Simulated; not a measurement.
**BN with Fe replacing B — gradients and hyperfine constants around a point defect**

Defect: Fe replacing B, cell charge -1, 36 atoms; a supercell of BN (space group P6_3/mmc) built from a structure deposited in the COD, with the ions relaxed around the defect (PBE).

```xyz
36
Lattice="7.4947 0.0000 0.0000 -3.7474 6.4906 0.0000 0.0000 0.0000 6.6357" Properties=species:S:1:pos:R:3 pbc="T T T"
Fe    0.0000    1.4424    2.8945
B    -1.2404    3.6179    1.6366
B    -2.4834    5.7710    1.6366
B     2.5043    1.4287    1.6366
B     1.2404    3.6179    1.6366
B     0.0000    5.7694    1.4241
B     4.9904    1.4287    1.6366
B     3.7474    3.6059    1.6232
B     2.4834    5.7710    1.6366
B     1.2564    0.7170    4.9036
B     0.0000    2.8931    4.9036
B    -1.2509    5.0472    4.9289
B     3.7474    0.7232    4.9289
B     2.5004    2.8860    4.9652
B     1.2509    5.0472    4.9289
B     6.2383    0.7170    4.9036
B     4.9943    2.8860    4.9652
B     3.7474    5.0457    4.9652
N     0.0000    1.4424    4.9993
N    -1.2554    3.6089    4.9426
N    -2.4987    5.7625    4.9426
N     2.5040    1.4463    4.9426
N     1.2554    3.6089    4.9426
N     0.0000    5.7694    4.8939
N     4.9907    1.4463    4.9426
N     3.7474    3.6059    4.9878
N     2.4987    5.7625    4.9426
N     1.3462    0.6651    1.8767
N     0.0000    2.9968    1.8767
N    -1.2494    5.0481    1.4276
N     3.7474    0.7215    1.4276
N     2.4993    2.8853    1.6530
N     1.2494    5.0481    1.4276
N     6.1485    0.6651    1.8767
N     4.9955    2.8853    1.6530
N     3.7474    5.0471    1.6530
```

Atom numbers follow the list; atoms alike are taken as one site, whose name carries the number of the first.

The defect sits at fractional position (0.1111, 0.2222, 0.4362).

All values are calculated (DFT, r2SCAN, plane waves and PAW, scalar-relativistic, collinear spin, 500 eV cutoff, Γ-centred 3×3×3 k-points, Fermi–Dirac smearing 0.01 eV, cell charge -1), not measured. Start moments as typed (μB): 4 on each Fe, none on the rest.

C_Q = eQV_zz/h, which is 24.18 MHz for Q = 1 b and V_zz = 10²¹ V/m²; η = (V_xx − V_yy)/V_zz.

Moments used: Q(14N) = 20.44 mb; Q(11B) = 40.59 mb. A dash for C_Q marks nuclei without such a moment.

A_iso = (2μ₀/3) g_e μB g_N μN ρ_s(0)/(2S h), the Fermi-contact part, from the all-electron spin density at the nucleus; none is given for heavy atoms that carry spin.

The last gradient column comes from a run on the pure host: its own cell of 4 atoms at the same lattice, r2SCAN, 15×15×5 k-points, ions relaxed with PBE. Small differences can come from the two k-meshes.

(1) List the sites by distance from the defect with their parameters.

## Answers

(1) The cell carries 4 unpaired electrons (S = 2).

```tsv
site	atoms alike	distance (Å)	V_zz (10²¹ V/m²)	η	C_Q (MHz)	V_zz (η) in the pure host	m (μB)	A_iso (MHz)
Fe	1	0.00	14.19	0.08	–	B 2.96 (0.00)	2.79	-9.4 (57Fe)
N28	2	1.86	-3.72	0.38	-1.84	-0.32 (0.00)	0.08	6.6 (14N)
N29	1	1.86	-3.70	0.50	-1.83	-0.32 (0.00)	0.08	6.2 (14N)
N19	1	2.10	1.12	0.51	0.556	-0.32 (0.00)	0.01	1.0 (14N)
B10	2	2.48	2.44	0.16	2.40	2.96 (0.00)	0.00	-0.3 (11B)
B11	1	2.48	2.66	0.15	2.61	2.96 (0.00)	0.01	0.7 (11B)
B4	2	2.80	2.89	0.21	2.83	2.96 (0.00)	0.00	2.5 (11B)
B3	2	2.80	2.90	0.23	2.84	2.96 (0.00)	0.00	0.8 (11B)
B2	2	2.80	2.95	0.22	2.90	2.96 (0.00)	0.00	0.6 (11B)
N32	2	3.14	-0.62	0.11	-0.308	-0.32 (0.00)	0.01	0.6 (14N)
N36	1	3.14	-0.61	0.02	-0.301	-0.32 (0.00)	0.01	0.7 (14N)
N22	2	3.23	-0.80	0.16	-0.397	-0.32 (0.00)	0.00	0.2 (14N)
B6	1	4.57	2.84	0.00	2.79	2.96 (0.00)	0.00	0.0 (11B)
N26	1	4.81	-0.53	0.07	-0.262	-0.32 (0.00)	0.00	0.0 (14N)
```

The nearest sites are listed, then the nearest (where missing) and the farthest of each element: 14 of 24 sites, with |V_zz| up to 2.91 on the others.

Against the pure host, among the host's own atoms, the gradient tensor moves most on N28 at 1.86 Å, by 3.88 along its most changed direction (V_zz from -0.32 to -3.72, now along another axis); on N26, the farthest listed (4.81 Å), it moves by 0.21. On N28 and N29 the largest value lies along another axis than in the host, so the two V_zz can't be compared directly. On N19 the defect's part outweighs the host's, and V_zz turns sign along the same axis.

The impurity has 4 N at 1.86–2.10 Å; also 9 N at 3.14–3.23 Å. It stands 1.2 Å off the host's site. Its isomer shift, from the density at the nucleus and a line fitted to measured compounds (rms miss 0.08 mm/s), is 0.27 mm/s against α-Fe, with ΔE_Q = 2.36 mm/s.

The defect repeats with the cell of 36 atoms, so it feels its images. B6 and N26 lie about as near to a second image as to the first, so V_zz and η there (zeros too) aren't those beside a lone defect. A uniform background compensates the cell's charge. The electronic state that the run reached has lower symmetry than the atoms (orbital or charge order), so like atoms can differ and cubic sites can carry a gradient. The program didn't check the stability of this electronic state in full, so a lower one may lie near. With a gap of 0.5 eV on this mesh, small gradients can still move by 0.1 × 10²¹ V/m² or more as the k-mesh gets denser. At these positions the forces reach 1.0 eV/Å with r2SCAN. Semilocal functionals spread defect spins too far and underestimate core polarisation. Measured constants also hold orbital terms, which on transition-metal ions can be as large as the contact part and opposite in sign. On Fe A_iso is a small difference of large parts, and can be wrong severalfold and even in sign.

Of two timed runs behind this (inputs of 4 to 36 atoms), the shorter needed 7 s of wall time and the longer 6.2 min, on 1 to 4 threads of Arm Neoverse V2. Launch command of the longer: `dft run input.yaml --threads 4 --pin off --max-ram 8192MiB --backend cpu --events-out ev --progress --plain --runs-dir out`. The machines were shared with other jobs. The program was a development build.
